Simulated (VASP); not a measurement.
# GaN: single point with LDA

The system is GaN.

```xyz
4
Lattice="3.3460 0.0000 0.0000 0.0000 4.7319 0.0000 0.0000 0.0000 3.0664" Properties=species:S:1:pos:R:3 pbc="T T T"
Ga    0.0000    0.0189    0.0000
Ga    1.6730    2.3849    1.5332
N     1.6730    1.1640    0.0000
N     0.0000    3.5300    1.5332
```

The cell was built by a generator and needn't be a form met in nature.

```
Program             : VASP 6.6.1
Task                : single point
Functional          : LDA
Potentials or basis : VASP PAW LDA potentials, release 64 (Ga_d, N)
Cutoff              : 520 eV
k mesh              : 8 × 6 × 10
Occupations         : gaussian, width 0.02 eV
Spin                : no spin polarisation
```

| Item | Value |
| --- | --- |
| Pressure | -14.3 GPa |
| Largest force | 0.023 eV/Å |
| Band gap on the k mesh | 0.86 eV |

Forces on the atoms (eV/Å):
```
Ga   0.000  0.023  0.000
Ga   0.000  0.023  0.000
N    0.000 -0.023  0.000
N    0.000 -0.023  0.000
```

Stress tensor (GPa, compression positive):
```
-24.73   0.00   0.00
  0.00 -18.88   0.00
  0.00   0.00   0.85
```

Levels at points of the mesh, in eV from the valence-band top:
```
           k point  band 15  band 16  band 17  band 18  band 19  band 20  band 21  band 22
(0.00, 0.00, 0.00)    -2.07    -0.54    -0.52     0.00     0.86     2.74     6.58     8.41
(0.50, 0.00, 0.00)    -3.76    -3.76    -0.80    -0.80     5.76     5.76     7.53     7.53
(0.00, 0.50, 0.00)    -2.04    -2.04    -1.12    -1.12     3.64     3.64     6.91     6.91
(0.50, 0.50, 0.00)    -1.39    -1.39    -0.76    -0.76     3.95     3.95     7.70     7.70
(0.00, 0.00, 0.50)    -3.53    -3.53    -1.41    -1.41     5.25     5.25     6.69     6.69
(0.50, 0.00, 0.50)    -2.97    -2.97    -2.96    -2.96     2.78     2.78     5.57     5.57
(0.00, 0.50, 0.50)    -1.49    -1.49    -1.36    -1.36     3.43     3.43     7.89     7.89
(0.50, 0.50, 0.50)    -3.80    -3.80    -3.75    -3.75     5.43     5.43     7.12     7.12
```

It took 100 s on 1 thread of Intel(R) Xeon(R) Platinum 8488C (Sapphire Rapids), on a shared host, peak memory 0.23 GiB.

LDA gaps usually lie below the measured ones, often by a third to a half.
